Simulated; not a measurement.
(110) slab of rocksalt BaO, 21.4 Å thick as cut, bare faces

PAW, plane waves, no spin–orbit coupling unless named; atoms relaxed with PBEsol, the curve by HSE06. The curve holds the local part of the PAW potentials, so its shape inside matter depends on the files.

```
CELL_PARAMETERS angstrom
2.74519 -2.74519 0.00000
0.00000 0.00000 5.49038
-24.29093 -24.29093 0.00000
ATOMIC_POSITIONS crystal
O 0.50035 0.04558 0.80045
O 0.50011 0.00389 0.58097
O 0.49987 0.00013 0.35390
O 0.50026 0.01499 0.69224
O 0.50004 0.00107 0.46820
O 0.49966 0.00193 0.23686
O 0.00033 0.50248 0.64647
O 0.00007 0.49855 0.41940
O 0.99968 0.45705 0.19993
O 0.00036 0.50071 0.76351
O 0.00023 0.50141 0.53217
O 0.99985 0.48755 0.30813
Ba 0.00030 0.99845 0.64138
Ba 0.99995 0.00334 0.41508
Ba 0.99969 0.02045 0.19024
Ba 0.00039 0.99357 0.75585
Ba 0.00010 0.00101 0.52814
Ba 0.99983 0.00902 0.30218
Ba 0.50039 0.48223 0.81013
Ba 0.50019 0.49955 0.58528
Ba 0.49983 0.50438 0.35897
Ba 0.50036 0.49376 0.69817
Ba 0.50000 0.50189 0.47221
Ba 0.49964 0.50912 0.24453
```

Planar mean of the electrostatic potential energy along the normal, from the vacuum level:

```tsv
z (Å)	v (eV)
0.00	0.00
0.29	0.00
0.72	0.00
1.00	0.00
1.29	0.00
1.72	0.00
2.00	0.00
2.29	0.00
2.72	0.00
3.01	0.00
3.29	-0.01
3.72	-0.01
4.01	-0.02
4.29	-0.04
4.72	-0.13
5.01	-0.29
5.30	-0.70
5.73	-2.79
6.01	-4.68
6.44	-7.67
6.73	-8.68
7.01	-7.68
7.44	-4.56
7.73	-5.80
8.02	-8.10
8.45	-8.39
8.73	-6.52
9.02	-4.86
9.45	-3.76
9.73	-4.82
10.02	-6.71
10.45	-9.11
10.74	-8.28
11.02	-5.69
11.45	-3.51
11.74	-5.96
12.02	-8.41
12.45	-8.49
12.74	-6.40
13.03	-4.61
13.45	-4.21
13.74	-5.67
14.03	-8.01
14.46	-9.00
14.74	-7.01
15.03	-4.15
15.46	-4.15
15.74	-7.00
16.03	-8.98
16.46	-7.97
16.75	-5.61
17.18	-3.93
17.46	-4.67
17.75	-6.71
18.18	-9.17
18.46	-8.30
18.75	-5.70
19.18	-3.33
19.47	-5.43
19.75	-8.13
20.18	-8.88
20.47	-6.98
20.75	-4.86
21.18	-4.06
21.47	-5.25
21.76	-7.47
22.19	-9.02
22.47	-7.42
22.76	-4.62
23.19	-4.16
23.47	-6.98
23.76	-8.93
24.19	-7.92
24.48	-5.68
24.76	-4.20
25.19	-4.15
25.48	-5.48
25.76	-7.49
26.19	-8.74
26.48	-7.13
26.77	-4.80
27.20	-6.44
27.48	-8.38
27.77	-8.42
28.20	-5.62
28.48	-3.84
28.91	-1.20
29.20	-0.46
29.49	-0.19
29.92	-0.06
30.20	-0.03
30.49	-0.01
30.92	0.00
31.20	0.00
31.49	0.00
31.92	0.00
32.21	0.00
32.49	0.00
32.92	0.00
33.21	0.00
33.49	0.00
33.92	0.00
34.21	0.00
```

Problem. How far below the vacuum level do the top filled and the lowest empty level lie, by each functional?

Solution. PBEsol: 2.70 and 0.97 eV (gap 1.73 eV, a 6×4×1 mesh); HSE06: 3.29 and 0.81 eV (gap 2.49 eV, a 4×3×1 mesh). Either level can be a surface state and not a band edge of the crystal.

Wall time of the runs: PBEsol single point (2 atoms), 0.7 s on 7 threads; PBEsol relaxation (24 atoms), 9.4 s on one NVIDIA GB200 GPU, with 8 threads; HSE06 single point (2 runs, 2 to 24 atoms), 18 s to 4.4 min each on 7 to 8 threads, plus one NVIDIA GB200 GPU for one of the runs. They ran on 7 to 8 threads of Arm Neoverse V2 (where recorded), plus one NVIDIA GB200 GPU for 2 of the runs. Each time covers all that its run computed. Some hosts were shared, so the times are rough. The program was a development build.
